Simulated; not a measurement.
**CaCl2: the cell at several levels of theory**

The task here is to estimate one member of a computed series from the others.

Program: an electronic-structure code. PAW datasets, plane waves, zero pressure. No spin polarisation and no zero-point or thermal motion; the cell was built from a prototype and may be hypothetical.

## Starting point

Space group Fm-3m (No. 225), cubic; a = 6.612 Å in the conventional setting, 24.09 Å³ an atom. Ca has 8 Cl at 2.86 Å; Cl has 4 Ca at 2.86 Å.

The structure in full:

```
CELL_PARAMETERS angstrom
0.00000 3.30625 3.30625
3.30625 0.00000 3.30625
3.30625 3.30625 0.00000
ATOMIC_POSITIONS crystal
Ca 0.00000 0.00000 0.00000
Cl 0.25000 0.25000 0.25000
Cl 0.75000 0.75000 0.75000
```

The first run:

input.yaml

```yaml
crystal:
  lattice:
    - [0.0, 3.3062464767, 3.3062464767]
    - [3.3062464767, 0.0, 3.3062464767]
    - [3.3062464767, 3.3062464767, 0.0]
  atoms:
    - { symbol: Ca, position: [0.0, 0.0, 0.0] }
    - { symbol: Cl, position: [0.25, 0.25, 0.25] }
    - { symbol: Cl, position: [0.75, 0.75, 0.75] }
kpoints:
  mp_grid: { grid: [6, 6, 6] }
hamiltonian:
  xc: pbe
scf:
  occupations: { method: fermi_dirac, width: 0.02 }
relax:
  f_tol: 0.005
  cell: {}
```

On the command line:

```sh
$ dft run input.yaml --threads 2 --pin off --max-ram 2211MiB --backend cpu --events-out ev --progress --plain --runs-dir out
```

Among the steps run: Relaxing with PBE; Relaxing with r2SCAN; Relaxing with PBEsol; LDA: cell and atoms; HSE06: cell and atoms.

One table of the session follows, with a row left open; its other results are not shown here.

| level | a (Å) | volume (Å³/atom) |
| --- | --- | --- |
| PBE | 6.746 | 25.587 |
| r2SCAN | 6.701 | 25.072 |
| PBEsol | 6.627 | 24.248 |
| LDA | 6.521 | 23.112 |
| HSE06 | ? | ? |

Q: Estimate the row for HSE06 from the others.

**Answer.** a (Å): 6.720; volume (Å³/atom): 25.293. In the column «a (Å)» it lies between r2SCAN (6.701) and PBE (6.746).

In words: From the start to the first minimum the volume moved by +6.2 %. LDA gives the smallest cell and PBE the largest; they differ by 10.7 % in volume, a mean of 3.5 % in length. The meshes differ: PBE 6×6×6, r2SCAN 6×6×6, PBEsol 6×6×6, LDA 6×6×6, HSE06 4×4×4.

Wall time of the runs with 3 atoms in the input: PBEsol relaxation, 4.3 s; PBE relaxation, 4.6 s; LDA relaxation, 5.8 s; r2SCAN relaxation, 12 s; HSE06 relaxation, 51 s. They ran on 2 threads of Arm Neoverse N1. Each time covers all that its run computed. The hosts were shared, and the program was a development build.
